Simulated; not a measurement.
TiGeRu4: competing structures

The calculation used an electronic-structure code, DFT PBE, scalar-relativistic, plane waves, PAW. All cells share a 420 eV cutoff and Γ-centred k meshes spaced at most about 0.3 Å⁻¹ (about 0.25 or finer for metals, 2π included). Spin is collinear in cells that carry moments; the others ran without spin or lost their moments.

The zero of energy is the elements' standard structures at the same level; no fitted shifts are applied.

Temperature and zero-point effects are left out. Only the structures computed here compete, so a lower one can exist. Another magnetic order may lie lower.

Invented guesses were relaxed alike, and ends that match in structure, energy and magnetic state were merged. ΔE counts from the first row. Coordination counts Ru or Ti atoms around Ge (for each partner element, those within 1.25 times its shortest distance or 1.15 times the sum of covalent radii, where it is the nearest in units of that sum or under 1.3). The ends were matched against large subsets of the Crystallography Open Database and the Materials Project, so a missing match doesn't prove that a structure is unreported.

```tsv
#	reached from	type and space group	atoms	Å³/atom	coordination	ΔE (meV/atom)	gap on mesh (eV)	moments	in databases
1	a relaxed cell, shaken at random and relaxed again	Pmma (No. 51)	12	14.3	Ge 8	0	0.00	none	no match
2	a cell proposed by chemical analogy	P4/mmm (No. 123)	6	14.3	Ge 8	19	0.00	none	no match
3	a cell proposed by chemical analogy	Pmmm (No. 47)	6	14.4	Ge 10	39	0.00	none	no match
4	random cell	P6/mmm (No. 191)	6	14.7	Ge 14	64	0.00	none	no match
5	a cell proposed by chemical analogy	P-6m2 (No. 187)	6	14.4	Ge 6	103	0.00	none	no match
6	Ta4SeS type (P4mm)	P4mm (No. 99)	6	14.7	Ge 10	122	0.00	parallel, 0.5 μB	no match
7	NbMoSe4 type (P-6m2)	P-6m2 (No. 187)	6	14.5	Ge 6	147	0.00	none	no match
```

The lowest: Space group Pmma (No. 51), orthorhombic, a = 6.121 Å, b = 2.954 Å, c = 9.467 Å. Ti has 8 Ru at 2.59–2.67 Å, 1 Ru at 2.88 Å and 4 Ti at 2.95–3.12 Å; around Ge lie 8 Ru at 2.53–2.63 Å, 4 Ge at 2.95–3.06 Å and 2 Ru at 3.24 Å; Ru on a site of symmetry m has 4 Ti at 2.59–2.67 Å, 8 Ru at 2.62–3.03 Å and 1 Ge at 3.24 Å; Ru on a site of symmetry mm2 is surrounded by 4 Ge at 2.63 Å, 9 Ru at 2.84–3.07 Å and 1 Ti at 2.88 Å; Ru on a second site of symmetry mm2 has 4 Ge at 2.53 Å, 4 Ru at 2.71 Å and 5 Ru at 2.93–3.07 Å. Its energy over the elements is −0.12 eV/atom. A negative formation energy is needed for stability but isn't enough: competing phases decide. An observed structure of this formula, if there is one, may be missing.

```
Ti Ge Ru
1.0
     6.12096    0.00000    0.00000
     0.00000    2.95375    0.00000
     0.00000    0.00000    9.46739
Ti Ge Ru
2 2 8
Direct
  0.25000 0.50000 0.46851
  0.75000 0.50000 0.53149
  0.50000 0.00000 0.00000
  0.00000 0.00000 0.00000
  0.46404 0.00000 0.65838
  0.03596 0.00000 0.65838
  0.75000 0.50000 0.83584
  0.25000 0.50000 0.85471
  0.53596 0.00000 0.34162
  0.96404 0.00000 0.34162
  0.75000 0.50000 0.14529
  0.25000 0.50000 0.16416
```

The second: Space group P4/mmm (No. 123), tetragonal, a = 3.003 Å, c = 9.489 Å. Around Ti lie 8 Ru at 2.60 Å, 4 Ti at 3.00 Å and 2 Ru at 3.30 Å; Ge is surrounded by 8 Ru at 2.57 Å, 4 Ge at 3.00 Å and 2 Ru at 3.25 Å; around Ru on its first site lie 4 Ti at 2.60 Å, 4 Ru at 2.79 Å, 5 Ru at 3.00 Å and 1 Ge at 3.25 Å; Ru on its second site has 4 Ge at 2.57 Å, 9 Ru at 2.79–3.00 Å and 1 Ti at 3.30 Å. Counting Ru or Ti atoms around Ge, the first and the second both have Ge 8. The first is the arrangement of the second in a distorted form. Cells relaxed within their symmetry can be saddle points. Some structure types and database cells were kept out of the candidates from the start, so a known form may be missing.
